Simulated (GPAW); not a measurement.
# InPd (Fm-3m) in GPAW: settings compared, part 2 of 2

GPAW 26.7.0. Earlier steps stand in the parts before.

### Step 3. Relaxation of cell and atoms, r2SCAN+D4

run.py reads:

```python
from ase import Atoms
from ase.calculators.mixing import SumCalculator
from ase.filters import FrechetCellFilter
from ase.io import write
from ase.optimize import BFGS
from dftd4.ase import DFTD4
from gpaw import GPAW, PW

atoms = Atoms(['In', 'Pd'],
              cell=[[0.0, 2.74607, 2.74607],
                    [2.74607, 0.0, 2.74607],
                    [2.74607, 2.74607, 0.0]],
              scaled_positions=[[0.0, 0.0, 0.0],
                                [0.5, 0.5, 0.5]],
              pbc=True)

calc = GPAW(mode=PW(600),
            xc='MGGA_X_R2SCAN+MGGA_C_R2SCAN',
            kpts={'size': (8, 8, 8), 'gamma': True},
            occupations={'name': 'fermi-dirac', 'width': 0.05},
            nbands=26,
            convergence={'density': 1e-05, 'forces': 0.0001},
            maxiter=150,
            txt='gpaw.txt')
atoms.calc = SumCalculator([calc, DFTD4(method='r2scan')])
opt = BFGS(FrechetCellFilter(atoms), trajectory='relax.traj', logfile='-')
done = opt.run(fmax=0.02, steps=60)
calc.write('gs.gpw')
write('result.traj', atoms)
print('Converged:', done)
print('Cell:', atoms.cell.cellpar().round(4))
print('Volume:', round(atoms.get_volume(), 4))
print(atoms.get_scaled_positions().round(5))
```

Potentials or basis: GPAW PAW data sets (gpaw-data 1.2.1), pw.

The run is started by

```sh
$ OMP_NUM_THREADS=1 python run.py
```

gpaw.txt:

```text
__  _  _
 | _ |_)|_||  |
 |__||  | ||/\| - 26.7.0

Input parameters:
  mode=PW(ecut=600.0),
  convergence={'density': 1e-05, 'forces': 0.0001},
  kpts=MonkhorstPack(size=(8, 8, 8), gamma=True),
  maxiter=150,
  nbands=26,
  occupations=Occupations(name='fermi-dirac', width=0.05),
  xc=XC(name='MGGA_X_R2SCAN+MGGA_C_R2SCAN')

Diagonalizing LCAO Hamiltonian
Converting LCAO to pw mode

                Pd

       In

Atoms  # Å, Bohr magnetons
|   | symbol |        x |        y |        z |    initial magnetic moments |
|---|--------|----------|----------|----------|-----------------------------|
| 0 |     In | 0.000000 | 0.000000 | 0.000000 | ( 0.0000,  0.0000,  0.0000) |
| 1 |     Pd | 2.746070 | 2.746070 | 2.746070 | ( 0.0000,  0.0000,  0.0000) |

Unit cell  # Å
| periodic |        x |        y |        z |  lengths |    angles |
|----------|----------|----------|----------|----------|-----------|
|      yes | 0.000000 | 2.746070 | 2.746070 | 3.883529 | 60.000000 |
|      yes | 2.746070 | 0.000000 | 2.746070 | 3.883529 | 60.000000 |
|      yes | 2.746070 | 2.746070 | 0.000000 | 3.883529 | 60.000000 |

Number of symmetries: 48
Symmetry operations  # r_c * U_cc + t_c -> r_c
|    | kind |            matrix            |
|----|------|------------------------------|
|  0 |  σ   |  1, 0, 0,  1, 0,-1,  1,-1, 0 |
|  1 |  C2  |  1, 0, 0,  1,-1, 0,  1, 0,-1 |
|  2 |  E   |  1, 0, 0,  0, 1, 0,  0, 0, 1 |
|  3 |  σ   |  1, 0, 0,  0, 0, 1,  0, 1, 0 |
|  4 |  C4  |  1, 0,-1,  1, 0, 0,  1,-1, 0 |
|  5 |  S6  |  1, 0,-1,  1,-1, 0,  1, 0, 0 |
|  6 |  σ   |  1, 0,-1,  0, 1,-1,  0, 0,-1 |
|  7 |  C3  |  1, 0,-1,  0, 0,-1,  0, 1,-1 |
|  8 |  S6  |  1,-1, 0,  1, 0, 0,  1, 0,-1 |
|  9 |  C4  |  1,-1, 0,  1, 0,-1,  1, 0, 0 |
| 10 |  C3  |  1,-1, 0,  0,-1, 1,  0,-1, 0 |
| 11 |  σ   |  1,-1, 0,  0,-1, 0,  0,-1, 1 |
| 12 |  σ   |  0, 1, 0,  1, 0, 0,  0, 0, 1 |
| 13 |  C4  |  0, 1, 0,  0, 1,-1, -1, 1, 0 |
| 14 |  C3  |  0, 1, 0,  0, 0, 1,  1, 0, 0 |
| 15 |  S6  |  0, 1, 0, -1, 1, 0,  0, 1,-1 |
| 16 |  C2  |  0, 1,-1,  1, 0,-1,  0, 0,-1 |
| 17 |  σ   |  0, 1,-1,  0, 1, 0, -1, 1, 0 |
| 18 |  S4  |  0, 1,-1,  0, 0,-1,  1, 0,-1 |
| 19 |  C4  |  0, 1,-1, -1, 1, 0,  0, 1, 0 |
| 20 |  C3  |  0, 0, 1,  1, 0, 0,  0, 1, 0 |
| 21 |  σ   |  0, 0, 1,  0, 1, 0,  1, 0, 0 |
| 22 |  S6  |  0, 0, 1,  0,-1, 1, -1, 0, 1 |
| 23 |  C4  |  0, 0, 1, -1, 0, 1,  0,-1, 1 |
| 24 |  S4  |  0, 0,-1,  1, 0,-1,  0, 1,-1 |
| 25 |  C3  |  0, 0,-1,  0, 1,-1,  1, 0,-1 |
| 26 |  C2  |  0, 0,-1,  0,-1, 0, -1, 0, 0 |
| 27 |  S6  |  0, 0,-1, -1, 0, 0,  0,-1, 0 |
| 28 |  S4  |  0,-1, 1,  1,-1, 0,  0,-1, 0 |
| 29 |  C4  |  0,-1, 1,  0, 0, 1, -1, 0, 1 |
| 30 |  C2  |  0,-1, 1,  0,-1, 0,  1,-1, 0 |
| 31 |  σ   |  0,-1, 1, -1, 0, 1,  0, 0, 1 |
| 32 |  C3  |  0,-1, 0,  1,-1, 0,  0,-1, 1 |
| 33 |  S6  |  0,-1, 0,  0, 0,-1, -1, 0, 0 |
| 34 |  S4  |  0,-1, 0,  0,-1, 1,  1,-1, 0 |
| 35 |  C2  |  0,-1, 0, -1, 0, 0,  0, 0,-1 |
| 36 |  C2  | -1, 1, 0,  0, 1, 0,  0, 1,-1 |
| 37 |  S6  | -1, 1, 0,  0, 1,-1,  0, 1, 0 |
| 38 |  S4  | -1, 1, 0, -1, 0, 1, -1, 0, 0 |
| 39 |  C3  | -1, 1, 0, -1, 0, 0, -1, 0, 1 |
| 40 |  S6  | -1, 0, 1,  0, 0, 1,  0,-1, 1 |
| 41 |  C2  | -1, 0, 1,  0,-1, 1,  0, 0, 1 |
| 42 |  C3  | -1, 0, 1, -1, 1, 0, -1, 0, 0 |
| 43 |  S4  | -1, 0, 1, -1, 0, 0, -1, 1, 0 |
| 44 |  C2  | -1, 0, 0,  0, 0,-1,  0,-1, 0 |
| 45 |  i   | -1, 0, 0,  0,-1, 0,  0, 0,-1 |
| 46 |  σ   | -1, 0, 0, -1, 1, 0, -1, 0, 1 |
| 47 |  C2  | -1, 0, 0, -1, 0, 1, -1, 1, 0 |

BZ-sampling:
  Number of BZ points: 512
  Number of IBZ points: 29
[... 185 lines left out ...]
|         20 |        20.066 |     0.000 |
|         21 |        20.066 |     0.000 |
|        ... |               |           |
|         25 |        24.931 |     0.000 |

No gap
No difference between direct/indirect transitions

Stress tensor  # eV/Ang^3
|        x |        y |        z |
|----------|----------|----------|
| 0.017923 | 0.000000 | 0.000000 |
| 0.000000 | 0.017923 | 0.000000 |
| 0.000000 | 0.000000 | 0.017923 |

Forces  # eV/Ang
|        x |        y |        z |
|----------|----------|----------|
|  0.00000 | -0.00000 | -0.00000 |  # In   0
| -0.00000 |  0.00000 |  0.00000 |  # Pd   1

Diagonalizing LCAO Hamiltonian
Converting LCAO to pw mode

                Pd

       In

Atoms  # Å, Bohr magnetons
|   | symbol |        x |         y |         z |    initial magnetic moments |
|---|--------|----------|-----------|-----------|-----------------------------|
| 0 |     In | 0.000000 | -0.000000 | -0.000000 | ( 0.0000,  0.0000,  0.0000) |
| 1 |     Pd | 2.736371 |  2.736371 |  2.736371 | ( 0.0000,  0.0000,  0.0000) |

Unit cell  # Å
| periodic |        x |        y |        z |  lengths |    angles |
|----------|----------|----------|----------|----------|-----------|
|      yes | 0.000000 | 2.736371 | 2.736371 | 3.869813 | 60.000000 |
|      yes | 2.736371 | 0.000000 | 2.736371 | 3.869813 | 60.000000 |
|      yes | 2.736371 | 2.736371 | 0.000000 | 3.869813 | 60.000000 |

Number of symmetries: 12
Symmetry operations  # r_c * U_cc + t_c -> r_c
|    | kind |            matrix            |
|----|------|------------------------------|
|  0 |  E   |  1, 0, 0,  0, 1, 0,  0, 0, 1 |
|  1 |  σ   |  1, 0, 0,  0, 0, 1,  0, 1, 0 |
|  2 |  σ   |  0, 1, 0,  1, 0, 0,  0, 0, 1 |
|  3 |  C3  |  0, 1, 0,  0, 0, 1,  1, 0, 0 |
|  4 |  C3  |  0, 0, 1,  1, 0, 0,  0, 1, 0 |
|  5 |  σ   |  0, 0, 1,  0, 1, 0,  1, 0, 0 |
|  6 |  C2  |  0, 0,-1,  0,-1, 0, -1, 0, 0 |
|  7 |  S6  |  0, 0,-1, -1, 0, 0,  0,-1, 0 |
[... 201 lines left out ...]
Stress tensor  # eV/Ang^3
|         x |         y |         z |
|-----------|-----------|-----------|
|  0.012283 | -0.000001 | -0.000001 |
| -0.000001 |  0.012283 | -0.000001 |
| -0.000001 | -0.000001 |  0.012283 |

Forces  # eV/Ang
|       x |       y |        z |
|---------|---------|----------|
| 0.00000 | 0.00000 | -0.00000 |  # In   0
| 0.00000 | 0.00000 |  0.00000 |  # Pd   1

Interpolating wave functions to new cell

               Pd

       In

Atoms  # Å, Bohr magnetons
|   | symbol |        x |         y |        z |    initial magnetic moments |
|---|--------|----------|-----------|----------|-----------------------------|
| 0 |     In | 0.000000 | -0.000000 | 0.000000 | ( 0.0000,  0.0000,  0.0000) |
| 1 |     Pd | 2.705722 |  2.705722 | 2.705722 | ( 0.0000,  0.0000,  0.0000) |

Unit cell  # Å
| periodic |        x |        y |        z |  lengths |    angles |
|----------|----------|----------|----------|----------|-----------|
|      yes | 0.000004 | 2.705720 | 2.705720 | 3.826466 | 59.999903 |
|      yes | 2.705720 | 0.000004 | 2.705720 | 3.826466 | 59.999903 |
|      yes | 2.705720 | 2.705720 | 0.000004 | 3.826466 | 59.999903 |

Number of symmetries: 12
Symmetry operations  # r_c * U_cc + t_c -> r_c
|    | kind |            matrix            |
|----|------|------------------------------|
|  0 |  E   |  1, 0, 0,  0, 1, 0,  0, 0, 1 |
|  1 |  σ   |  1, 0, 0,  0, 0, 1,  0, 1, 0 |
|  2 |  σ   |  0, 1, 0,  1, 0, 0,  0, 0, 1 |
|  3 |  C3  |  0, 1, 0,  0, 0, 1,  1, 0, 0 |
|  4 |  C3  |  0, 0, 1,  1, 0, 0,  0, 1, 0 |
|  5 |  σ   |  0, 0, 1,  0, 1, 0,  1, 0, 0 |
|  6 |  C2  |  0, 0,-1,  0,-1, 0, -1, 0, 0 |
|  7 |  S6  |  0, 0,-1, -1, 0, 0,  0,-1, 0 |
[... 202 lines left out ...]
Stress tensor  # eV/Ang^3
|         x |         y |         z |
|-----------|-----------|-----------|
| -0.008008 | -0.000001 | -0.000001 |
| -0.000001 | -0.008008 | -0.000001 |
| -0.000001 | -0.000001 | -0.008008 |

Forces  # eV/Ang
|       x |        y |        z |
|---------|----------|----------|
| 0.00000 |  0.00000 |  0.00000 |  # In   0
| 0.00000 | -0.00000 | -0.00000 |  # Pd   1

Interpolating wave functions to new cell

               Pd

       In

Atoms  # Å, Bohr magnetons
|   | symbol |        x |         y |        z |    initial magnetic moments |
|---|--------|----------|-----------|----------|-----------------------------|
| 0 |     In | 0.000000 | -0.000000 | 0.000000 | ( 0.0000,  0.0000,  0.0000) |
| 1 |     Pd | 2.707971 |  2.707971 | 2.707971 | ( 0.0000,  0.0000,  0.0000) |

Unit cell  # Å
| periodic |        x |        y |        z |  lengths |    angles |
|----------|----------|----------|----------|----------|-----------|
|      yes | 0.000005 | 2.707968 | 2.707968 | 3.829645 | 59.999885 |
|      yes | 2.707968 | 0.000005 | 2.707968 | 3.829645 | 59.999885 |
|      yes | 2.707968 | 2.707968 | 0.000005 | 3.829645 | 59.999885 |

Number of symmetries: 12
Symmetry operations  # r_c * U_cc + t_c -> r_c
|    | kind |            matrix            |
|----|------|------------------------------|
|  0 |  E   |  1, 0, 0,  0, 1, 0,  0, 0, 1 |
|  1 |  σ   |  1, 0, 0,  0, 0, 1,  0, 1, 0 |
|  2 |  σ   |  0, 1, 0,  1, 0, 0,  0, 0, 1 |
|  3 |  C3  |  0, 1, 0,  0, 0, 1,  1, 0, 0 |
|  4 |  C3  |  0, 0, 1,  1, 0, 0,  0, 1, 0 |
|  5 |  σ   |  0, 0, 1,  0, 1, 0,  1, 0, 0 |
|  6 |  C2  |  0, 0,-1,  0,-1, 0, -1, 0, 0 |
|  7 |  S6  |  0, 0,-1, -1, 0, 0,  0,-1, 0 |
[... 204 lines left out ...]
Stress tensor  # eV/Ang^3
|         x |         y |         z |
|-----------|-----------|-----------|
| -0.006380 | -0.000001 | -0.000001 |
| -0.000001 | -0.006380 | -0.000001 |
| -0.000001 | -0.000001 | -0.006380 |

Forces  # eV/Ang
|       x |        y |        z |
|---------|----------|----------|
| 0.00000 | -0.00000 |  0.00000 |  # In   0
| 0.00000 |  0.00000 | -0.00000 |  # Pd   1

# Writing to gs.gpw (mode='')
```

What came out:

```yaml
Free_energy: -34.9072 eV
Relaxed_volume: 19.86 Å³/atom
Relaxed_cell: a = 3.830 Å, b = 3.830 Å, c = 3.830 Å, α = 60.00°, β = 60.00°, γ = 60.00°
Space_group_after_relaxing_to_0.05_Å: Fm-3m (No. 225)
Energy_gained_by_relaxing: 10.5 meV/atom
Ionic_steps: 4
Pressure_after_relaxing: 0.0 GPa
Band_gap_on_the_k_mesh: none (metal or under the smearing width)
Dispersion_energy_per_atom: -0.139 eV
```

The path:
| step | energy change (eV) | largest force (eV/Å) | pressure (GPa) | volume (Å³) |
| --- | --- | --- | --- | --- |
| 1 | 0.0000 | 0.0000 | -3.83 | 41.42 |
| 2 | -0.0092 | 0.0000 | -2.95 | 40.98 |
| 3 | -0.0210 | 0.0000 | 0.24 | 39.62 |
| 4 | -0.0210 | 0.0000 | -0.01 | 39.72 |

Final structure:
```xyz
2
Lattice="0.0000 2.7080 2.7080 2.7080 0.0000 2.7080 2.7080 2.7080 0.0000" Properties=species:S:1:pos:R:3 pbc="T T T"
In    0.0000    0.0000    0.0000
Pd    2.7080    2.7080    2.7080
```

Caveat: the real-space grid changes only in steps as the cell moves; the PAW data sets were made with another functional, which shifts forces and pressure a little; pairwise dispersion overbinds metals, which lowers pressure and volume.
